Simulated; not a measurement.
Calculation for AgF (WC type): DFT, LDA, all-electron LAPW, scalar-relativistic. This run: WC relaxed under pressure.

The cell comes from a relaxation on PAW files under the same functional, begun from a prototype that needn't be the stable phase.

Command: `dft run input.yaml --threads 2 --pin off --max-ram 5120MiB --backend cpu --events-out ev --progress --plain --runs-dir out` It took 24 s on 2 threads of AMD EPYC 9R45 96-Core Processor (Zen 5), on a shared host, peak memory 1 GiB.

```yaml
crystal:
  lattice:
    - [2.198653335, 0.0, 0.0]
    - [-1.0993266675, 1.9040896422, 0.0]
    - [0.0, 0.0, 2.9664968243]
  atoms:
    - { symbol: Ag, position: [0.0, 0.0, 0.0] }
    - { symbol: F, position: [0.3333333333, 0.6666666667, 0.5] }
kpoints:
  mp_grid: { grid: [18, 18, 16] }
scf:
  occupations: { method: fermi_dirac, width: 0.1 }
hamiltonian:
  xc: lda
  pseudopotentials: { kind: all_electron, lapw: { basis_error: 0.0005 } }
output:
  forces: true
  stress: true
  eigenvalues: true
relax:
  f_tol: 0.005
  max_steps: 12
  cell: { p_target: 500.0, stress_tol: 0.25 }
```

Output:

```
The last accepted step is kept in <dir> (removed where the run ends without a failure and the disk answers)
LAPW: plane waves up to 11.759 Å⁻¹, error target 5.0e-4 eV per atom; small_component_spin mean_spin; F in spheres of 0.854 Å, 9 of its electrons in bands, Dirac shells []; Ag in spheres of 1.040 Å, 37 of its electrons in bands, Dirac shells [] (how accurate: hamiltonian.pseudopotentials.lapw.basis_error, Limitations)
Engine: dft
Pseudopotentials: kind: all_electron
Pseudopotential: Ag, LAPW, valence charge 37, lapw/all_electron/scalar/gaussian/Ag, Koelling and Harmon's equation, gaussian nucleus
Pseudopotential: F, LAPW, valence charge 9, lapw/all_electron/scalar/gaussian/F, Koelling and Harmon's equation, gaussian nucleus
Functional definition: SPW92
  exchange = slater_x
  correlation = pw_c
Crystal: 2 atoms, lattice volume = 12.419 Å³
Basis set: ecut = 526.8184084632042 eV, 317 PW (Γ), exchange–correlation at level 2
Bands: 28, of which v1, the nominal top of the filled ones, is band 23 counted from 1 (22 counted from 0)
Symmetry: 12 space group operations
Space group: P-6m2 (ITA 187), of the structure as read, at distance tolerance 2.3e-5 Å
k-points: 333 of 5184 (time reversal used)
Non-local potential: Ag, projectors of the file, none
Non-local potential: F, projectors of the file, none
Initial density: superposition of atomic densities (chi_scale 0.1, normalization cell, long waves kept (reshape's long-wave potential 0.00 eV rms))
Initial wavefunctions: plane waves of lowest kinetic energy (no species holds an atomic orbital)
Functional: x = slater, c = lda
iter 1 solved again at ethr=1.69e-3 eV; its pass at ethr=1.00e-1 eV (dr2=7.76e-1 eV) is discarded
SCF iter   1: F=—  HF=-147218.206602 eV  |F-HF|=—  |Δ(HF+E_count)|=         —  Δρ=9.70e-2  dr2=7.76e-1  ethr=1.69e-3  ⟨swp⟩=2.0  Hψ=59729  notcnv=0
preconditioner: auto → none  [insulator: Δε(μ)=0.942 eV  Ē_g=26.615 eV  σ=0.100 eV  W_gap=0.96  n_scr=8 (ndim 8)  ℏωp=44.7 eV  f_vac=0.000  D(μ)=0.00/eV (n_scr^D=0)  ε∞_Penn≈3.8]
iter 2 solved again at ethr=9.48e-5 eV; its pass at ethr=1.69e-3 eV (dr2=4.36e-2 eV) is discarded
SCF iter   2: F=—  HF=-147217.386196 eV  |F-HF|=—  |Δ(HF+E_count)|=   8.20e-1  Δρ=1.66e-2  dr2=4.37e-2  ethr=9.48e-5  ⟨swp⟩=2.0  Hψ=48733  notcnv=0
SCF iter   3: F=—  HF=-147217.298636 eV  |F-HF|=—  |Δ(HF+E_count)|=   8.76e-2  Δρ=1.26e-2  dr2=1.10e-2  ethr=9.48e-5  ⟨swp⟩=3.0  Hψ=29051  notcnv=0
SCF iter   4: F=—  HF=-147217.294078 eV  |F-HF|=—  |Δ(HF+E_count)|=         —  Δρ=3.53e-3  dr2=7.42e-4  ethr=2.39e-5  ⟨swp⟩=2.0  Hψ=26644  notcnv=0
the basis was enlarged: its passes take 319.1 KiB over the memory plan, 2 of 2 planned eigensolver slots
SCF iter   5: F=—  HF=-147217.293598 eV  |F-HF|=—  |Δ(HF+E_count)|=   4.80e-4  Δρ=3.18e-4  dr2=4.69e-6  ethr=1.61e-6  ⟨swp⟩=2.0  Hψ=26644  notcnv=0
SCF iter   6: F=—  HF=-147217.293598 eV  |F-HF|=—  |Δ(HF+E_count)|=   3.38e-7  Δρ=6.11e-5  dr2=1.84e-7  ethr=1.02e-8  ⟨swp⟩=2.0  Hψ=26647  notcnv=0
SCF iter   7: F=-147217.293598 eV  HF=-147217.293598 eV  |F-HF|=2.33e-10  |Δ(HF+E_count)|=   2.27e-9  Δρ=2.59e-6  dr2=2.35e-10  ethr=4.00e-10  ⟨swp⟩=2.0  Hψ=26644  notcnv=0
SCF 1 converged in 7 iterations: F = -147217.293598 eV  dr2 = 2.35e-10
relax step   1: F+E_penalty+E_count = -147217.29359779 eV  Δ(F+E_penalty+E_count) = +0.000e0 eV  max|allowed force component| = 1.295e-16 eV/Å  Δτ_max = 0.0000 Å  P = +499.937 GPa  Ω = 12.419 Å³  (7 SCF iters, accepted)
Initial density: handed on by an earlier stage of this run
Initial wavefunctions: those handed on with the density
iter 1 solved again at ethr=1.00e-12 eV; its pass at ethr=1.00e-1 eV (dr2=2.34e-10 eV) is discarded
SCF iter   1: F=—  HF=-147217.293598 eV  |F-HF|=—  |Δ(HF+E_count)|=         —  Δρ=2.59e-6  dr2=2.36e-10  ethr=1.09e-11 (applied; sched 1.00e-12)  ⟨swp⟩=5.6  Hψ=45984  notcnv=0
preconditioner: auto → none  [insulator: Δε(μ)=1.187 eV  Ē_g=26.108 eV  σ=0.100 eV  W_gap=0.99  n_scr=8 (ndim 8)  ℏωp=44.7 eV  f_vac=0.001  D(μ)=0.00/eV (n_scr^D=0)  ε∞_Penn≈3.9]
SCF iter   2: F=-147217.293598 eV  HF=-147217.293598 eV  |F-HF|=2.91e-11  |Δ(HF+E_count)|=   1.14e-9  Δρ=1.34e-6  dr2=5.24e-11  ethr=1.16e-11 (applied; sched 1.00e-12)  ⟨swp⟩=2.0  Hψ=26644  notcnv=0
SCF 2 converged in 2 iterations: F = -147217.293598 eV  dr2 = 5.24e-11
relax step   2: F+E_penalty+E_count = -147217.29359779 eV  Δ(F+E_penalty+E_count) = -2.328e-10 eV  max|allowed force component| = 1.665e-16 eV/Å  Δτ_max = 0.0000 Å  P = +499.936 GPa  Ω = 12.419 Å³  stress off target by 8.41e-2 GPa  SCF on the basis re-selected at this cell (its energy is not comparable with the rows above)  (2 SCF iters)
basis re-selected at this cell: Δ(F+E_penalty+E_count) = -2.328e-10 eV, ΔP = -0.000 GPa vs the last step (what re-selecting the basis moved, after the strain that the cell walked since its last selection, with what the two solves' SCF thresholds leave and, on support functions, any second-order correction that the steps lacked; it is no measure of the basis error at this ecutwfc). This SCF's stress stands 8.41e-2 GPa from its target on what of the cell is left free (relax.cell.stress_tol is 2.50e-1 GPa) and its largest allowed force component is 1.67e-16 eV/Å (relax.f_tol is 5.00e-3 eV/Å): within both
SCF converged after 2 iterations
Free energy (F): -147217.293598 eV
Harris-Foulkes:  -147217.293598 eV  (|F-HF|=2.91e-11)
Internal energy: -147217.293584 eV  (E = F + TS)
E sigma→0 (E₀):  -147217.293591 eV
Entropy (-TS):   -0.000013 eV (-0.007 meV/atom)
Fermi energy:    35.627427 eV
--- Per-component energies (eV) ---
  E_band       = -8617.907330
  E_kinetic    = 153870.132110
  E_xc         = -4221.075619
  E_electrostatic = -296866.350075  (all electrons and nuclei)
  E_smearing   = -0.000013  (= −TS)
  E_closure    = 0.000000  (closes the sum)
  E_atoms      = -147219.315235  (free atoms, spherical and without spin; not in F)
  Σ components = -147217.293598   (vs F -147217.293598, Δ=0.00e0)
  Basis errors (estimates in eV, not in F): energy 1.5e-4 per atom: plane waves 1.3e-4 (7.5e-5 summed), levels above the bands 4.3e-104, relativity 2.7e-8, radial functions 1.9e-5, core shells 1.1e-10; eigenvalues (radial functions only) 5.6e-7; not estimated: angular momenta, meshes, grids; target (lapw.basis_error) 5.0e-4; muffin-tin radii F 0.854 Å, Ag 1.040 Å
--- Forces (eV/Å), atoms counted from 1 ---
  atom   1  Ag     0.00000000    -0.00000000     0.00000000
  atom   2  F     -0.00000000     0.00000000     0.00000000
  max |Σ_I F_I| component: 3.70e-17 eV/Å
--- Stress (GPa, compression-positive) ---
      499.946531       0.000000       0.000000
        0.000000     499.946531       0.000000
        0.000000       0.000000     499.915855
  P = ⅓ Tr σ = 499.9363 GPa (4999.363 kbar)
--- Band table (eV; the first three rows and the last of 333) ---
  k-point 0: bands = ["-643.7224", "-617.0719", "-518.4104", "-518.4104", "-518.2301", "-320.2658", "-320.2658", "-320.1230", "-320.1230", "-320.1168", "-58.0158", "-21.5387", "-20.6526", "-20.6526", "4.9435", "23.6376", "24.2319", "26.2934", "26.2934", "30.7738", "30.7738", "31.9191", "31.9191", "36.1005", "50.1087", "51.2687", "58.9761", "60.7668"]
  k-point 1: bands = ["-643.7224", "-617.0719", "-518.4104", "-518.4104", "-518.2301", "-320.2658", "-320.2658", "-320.1230", "-320.1230", "-320.1168", "-58.0156", "-21.5449", "-20.6524", "-20.6524", "4.9836", "23.3329", "24.4504", "26.3178", "26.3178", "30.6229", "30.6229", "32.0318", "32.0318", "36.2544", "50.1186", "51.1041", "58.7791", "60.7495"]
  k-point 2: bands = ["-643.7224", "-617.0719", "-518.4104", "-518.4104", "-518.2301", "-320.2658", "-320.2658", "-320.1230", "-320.1230", "-320.1168", "-58.0148", "-21.5628", "-20.6519", "-20.6519", "5.0990", "22.7816", "24.7629", "26.3902", "26.3902", "30.2820", "30.2820", "32.2601", "32.2601", "36.6953", "49.9568", "50.8439", "58.2093", "60.7653"]
  k-point 332: bands = ["-643.7224", "-617.0719", "-518.4104", "-518.4104", "-518.2301", "-320.2657", "-320.2657", "-320.1230", "-320.1230", "-320.1168", "-57.5062", "-22.2801", "-22.2415", "-21.1827", "7.7885", "21.0772", "22.9177", "24.6501", "27.7436", "30.2442", "31.1969", "32.1578", "32.9407", "47.0912", "47.9386", "52.7120", "53.2999", "53.7232"]
--- Relaxed structure (1 steps of the walk, 1 accepted, 1 SCFs on fresh bases) ---
  F+E_penalty+E_count = -147217.29359779 eV   max|allowed force component| = 1.665e-16 eV/Å   (the final SCF, on the basis selected at the relaxed cell)
  cell:  # Å, volume = 12.4190 Å³
    - [2.198653334985348, 0.0, 0.0]
    - [-1.099326667492674, 1.9040896422126887, 0.0]
    - [0.0, 0.0, 2.9664968243]
  atoms:
    - { symbol: Ag, position: [3.0814879110195774e-33, -3.700743415524894e-17, 0.0] }
    - { symbol: F, position: [0.3333333333333333, 0.6666666666666666, 0.5] }
```
